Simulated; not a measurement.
**MoS2: a single-point run**

Wanted: a converged single-point run for MoS2, and a check of what comes out. The structure is shown as the input types it. The cell is built on a prototype (CdI2 type) and needn't be the phase found in nature.

Program: an electronic-structure code. Level of theory: density functional or hybrid calculation with the settings of its input, plane waves. These are calculated values, not measurements.

5 further runs of the same task are left out: 2 for a known fault of the program, 3 that didn't finish.

## Step 1: The system as given

Symmetry: P-3m1, No. 164, trigonal system. The conventional cell has a = 3.220 Å, b = 3.220 Å, c = 5.945 Å, α = 90.00°, β = 90.00°, γ = 120.00°. Around Mo (site symmetry -3m) lie 6 S at 2.42 Å. S (site symmetry 3m) has 3 Mo at 2.42 Å as nearest neighbours.

Coordinates:

```cif
data_structure
_symmetry_space_group_name_H-M 'P-3m1'
_symmetry_Int_Tables_number 164
_cell_length_a 3.2202
_cell_length_b 3.2202
_cell_length_c 5.9450
_cell_angle_alpha 90.000
_cell_angle_beta 90.000
_cell_angle_gamma 120.000
_cell_volume 53.39
loop_
_atom_site_label
_atom_site_type_symbol
_atom_site_symmetry_multiplicity
_atom_site_Wyckoff_symbol
_atom_site_fract_x
_atom_site_fract_y
_atom_site_fract_z
_atom_site_occupancy
Mo1 Mo 1 a 0.00000 0.00000 0.00000 1
S1 S 2 d 0.33333 0.66667 0.26003 1
```

## Step 2: Input and run

File input.yaml:

```yaml
crystal:
  lattice:
    - [3.2202374514, 0.0, 0.0]
    - [-1.6101187257, 2.7888074392, 0.0]
    - [0.0, 0.0, 5.9450268322]
  atoms:
    - { symbol: Mo, position: [0.0, 0.0, 0.0] }
    - { symbol: S, position: [0.3333333333, 0.6666666667, 0.2600310812] }
    - { symbol: S, position: [0.6666666667, 0.3333333333, 0.7399689188] }
kpoints:
  mp_grid: { grid: [2, 4, 6] }
hamiltonian:
  xc: pbesol
scf:
  occupations: { method: fermi_dirac, width: 0.02 }
  n_extra_bands: 4
output:
  forces: true
  stress: true
  eigenvalues: true
```

Launch:

```console
$ dft run input.yaml --threads 4 --pin off --max-ram 3686MiB --backend cpu --events-out ev --progress --plain --runs-dir out
```

**Question.** How will this run end, and is anything wrong with its input?

The run converged and reported no error, with warnings (symmetry narrowed by mesh). Its log warns: «crystal.symmetry: narrowed to the stabiliser of the k-point mesh — unitary ops 12 → 4; excluded 8 operations that carry a point of the 2×4×6 mesh (shift [0, 0 ...»

Look at the input: kpoints.mp_grid.grid is [2, 4, 6]. The mesh doesn't respect the lattice's symmetry: fewer operations survive, and spurious anisotropy appears.

To check: set kpoints.mp_grid.grid to [4, 4, 4].

Cost: of two timed runs behind this (inputs of 3 atoms), the shorter needed 0.9 s of wall time and the longer 1.1 s, on 4 threads (processor not recorded). The program was a development build.
